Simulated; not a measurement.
The calculation used an electronic-structure code, DFT PBE, scalar-relativistic, plane waves, PAW. Several structures of SiGe₃Ru₂ were relaxed, and the powder pattern of one of them was computed from 10° to 70° in 2θ (λ = 1.5406 Å; lines under 1 % are left out).

Cu Kα1 powder pattern (kinematic, no thermal factors).
2θ (°) (relative intensity): 19.76 (47), 24.51 (63), 31.68 (11), 34.93 (1), 36.38 (84), 38.98 (24), 40.15 (31), 40.46 (45), 46.59 (100), 47.60 (7), 50.24 (48), 50.81 (7), 51.33 (9), 54.50 (11), 56.66 (12), 57.20 (3), 60.62 (3), 61.98 (6), 63.15 (6), 65.36 (10), 66.17 (27)

Problem. Which structure gives it?
A. Space group P6_3/mmc (No. 194), hexagonal, a = 6.060 Å, c = 6.981 Å. Si has 6 Ge at 3.04 Å and 2 Si at 3.49 Å; Ge has 4 Ru at 2.44–2.55 Å, 2 Ge at 2.67 Å and 2 Si at 3.04 Å; Ru has 6 Ge at 2.44–2.55 Å and 1 Ru at 2.93 Å.
B. Space group P4/mmm (No. 123), tetragonal, a = 3.629 Å, c = 8.977 Å. Around Si lie 4 Ge at 2.57 Å; around Ge on a site of symmetry 4mm lie 4 Ru at 2.59 Å and 1 Ge at 2.64 Å; Ru has 4 Ru at 2.57 Å and 4 Ge at 2.59 Å; 1 more site not described.
C. Space group P-4m2 (No. 115), tetragonal, a = 3.611 Å, c = 7.176 Å. Si is surrounded by 4 Ru at 2.47 Å, 4 Ge at 2.55 Å and 4 Ge at 3.31 Å; around Ge on a site of symmetry -4m2 lie 4 Ru at 2.47 Å, 4 Si at 2.55 Å and 4 Ge at 3.31 Å; around Ru lie 2 Ge at 2.47 Å, 2 Si at 2.47 Å and 5 Ge at 2.73–2.78 Å; 1 more site not described.

Solution. B. Its strongest line, at 2θ = 46.59°, has d = λ/(2 sin θ) = 1.948 Å and is the (1 1 3) reflection of the conventional P4/mmm cell with a = 3.629 Å, c = 8.977 Å. The others have their strongest lines at 16.9° (A); 45.4° (C).

The cells needn't be stable.
